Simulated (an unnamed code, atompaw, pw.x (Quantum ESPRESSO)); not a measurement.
## aluminium (Al): does the PAW (atompaw) potential hold in the solid?

```
Element                 : Al
Generator               : atompaw 4.2.0.5
Type                    : PAW
Functional              : PBEsol
Relativity              : scalar-relativistic
Frozen core             : [Ne]
Valence charge          : 3
Reference configuration : 3s2 3p1
Partial waves           : 3s (bound): rc 2.85 bohr; 3s channel at 1.9 Ry: rc 2.85 bohr; 3p (bound): rc 2.85 bohr; 3p channel at 0.35 Ry: rc 2.85 bohr; 3d channel at 0.15 Ry: rc 2.35 bohr
Local potential         : troulliermartins scheme with l = 3 at -0.5 Ry, radius 1.85 bohr
Core correction         : smooth core density matched at 2.05 bohr
Augmentation charge     : sinc compensation charge, radius 2.70 bohr; PAW radius 2.85 bohr; waves and projectors: custom rrkj gramschmidtortho
```

Crystal test: fcc Al in pw.x 7.5, no spin, 14³ k-points, Fermi–Dirac smearing 0.01 Ry, cutoffs 40/400 Ry. The reference is all-electron LAPW (unnamed code) with the same functional, mesh and smearing; V0 and B0 come from Birch–Murnaghan fits to the pressures at five volumes. Errors are pseudo minus all-electron; Δ is the rms difference of the E(V) curves that follow from these fits, minima aligned, over ±6 % about the mean V0. Mesh and smearing are coarse, so the numbers serve the comparison and aren't converged zero-temperature values; the lattice is a test structure that the element need not adopt.

All-electron: a0 = 4.015 Å (V0 = 16.18 Å³/atom), B0 = 81.2 GPa.

Problem. How far does the potential miss the all-electron equation of state?

Solution. mean pressure error (GPa): +0.06; a0 (Å): 4.015; a0 error (%): +0.02; B0 error (%): +0.6; Δ (meV/atom): 0.2. The largest radius (2.85 bohr) exceeds half the bond length (2.68 bohr), so the spheres overlap, which is one possible source of error among others.

```csv
V (Å³/atom),P all-electron (GPa),P pseudo (GPa)
15.397,4.49,4.59
15.802,2.01,2.08
16.207,-0.16,-0.11
16.612,-2.03,-2.00
17.017,-3.66,-3.64
```

Problem. At the middle volume, how do free energy and pressure move when the wave cutoff is lowered (ecutrho held at 400 Ry)?

Solution.

| cutoff (Ry) | shift of F (meV/atom) | shift of P (GPa) |
| --- | --- | --- |
| 18 | +1.7 | -0.01 |
| 24 | +0.3 | -0.00 |
| 32 | +0.1 | +0.00 |

The 8 pw.x runs together took about 61 s on one core of a shared server CPU.
